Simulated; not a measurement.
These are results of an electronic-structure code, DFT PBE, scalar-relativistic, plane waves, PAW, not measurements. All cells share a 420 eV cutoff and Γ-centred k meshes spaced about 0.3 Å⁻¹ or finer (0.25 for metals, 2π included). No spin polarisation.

These are static total energies at zero pressure.

Compare these two cells of Zr₂Si₄GePd, each relaxed at this level.

A.

```
CELL_PARAMETERS angstrom
-2.98320 2.98320 3.72993
2.98320 -2.98320 3.72993
2.98320 2.98320 -3.72993
ATOMIC_POSITIONS crystal
Zr 0.50000 0.00000 0.50000
Zr 0.00000 0.50000 0.50000
Si 0.95242 0.54916 0.00000
Si 0.54916 0.95242 0.00000
Si 0.04758 0.04758 0.59674
Si 0.45084 0.45084 0.40326
Ge 0.50000 0.50000 0.00000
Pd 0.00000 0.00000 0.00000
```

B.

```
CELL_PARAMETERS angstrom
3.88077 0.00000 0.00000
0.00000 3.88077 0.00000
0.00000 0.00000 8.81484
ATOMIC_POSITIONS crystal
Zr 0.50000 0.50000 0.50000
Zr 0.00000 0.00000 0.00000
Si 0.00000 0.50000 0.76034
Si 0.50000 0.00000 0.76034
Si 0.00000 0.50000 0.23966
Si 0.50000 0.00000 0.23966
Ge 0.00000 0.00000 0.50000
Pd 0.50000 0.50000 0.00000
```

Problem. Which placement of the atoms is lower in energy, and by how much?

Solution. A is lower, by 78 meV/atom. The two share one framework of sites and differ in which element sits where. A has space group I-42m (No. 121), 16.6 Å³/atom and no gap on its mesh; B has space group P4/mmm (No. 123), 16.6 Å³/atom and no gap. Counting Pd, Si or Zr atoms around Ge (for each partner element, those within 1.25 times its shortest distance or 1.15 times the sum of covalent radii, where it is the nearest in units of that sum or under 1.3; a plus sign parts groups by distance over the sum of covalent radii), A has Ge 8+4 and B has Ge 4. In A, Zr is surrounded by 8 Si at 2.84–2.85 Å, 2 Ge at 2.98 Å and 2 Pd at 2.98 Å; Si has 1 Pd at 2.52 Å, 1 Ge at 2.53 Å, 4 Zr at 2.84–2.85 Å, 4 Si at 3.04 Å, 1 Ge at 3.13 Å and 1 Pd at 3.14 Å; around Ge lie 4 Si at 2.53 Å, 4 Zr at 2.98 Å and 4 Si at 3.13 Å; around Pd lie 4 Si at 2.52 Å, 4 Zr at 2.98 Å and 4 Si at 3.14 Å. In B, around Zr on its first site lie 4 Ge at 2.74 Å and 8 Si at 3.01 Å; around Si lie 4 Si at 2.74 Å, 2 Pd at 2.87 Å, 4 Zr at 2.87–3.01 Å and 2 Ge at 3.01 Å; Ge has 4 Zr at 2.74 Å and 8 Si at 3.01 Å; around Pd lie 4 Zr at 2.74 Å and 8 Si at 2.87 Å; 1 more site not described. Both come from trial cells of a structure search, whose lowest cell (P2_1/m, 18.3 Å³/atom) lies 79 meV/atom below the lower of the two.

Trial moments fell under 0.15 μB along the way in I-42m and P4/mmm; another start might hold them. With atoms moved at random, A came back. B had no clear such test and can be a saddle point.

Wall-clock times, where recorded: PBE single point (2 runs, 8 atoms), 13 to 21 s each; PBE cell relaxation (3 runs, 8 to 16 atoms), 97 s to 6.4 min each. They ran on one thread of Intel Xeon Platinum 8488C (Sapphire Rapids). Launch command: `dft run input.yaml --threads 1 --pin off --max-ram 2560MiB --backend cpu --events-out ev --progress --plain --runs-dir out`. This isn't a like-for-like benchmark. The hosts were shared, and the program was a development build.
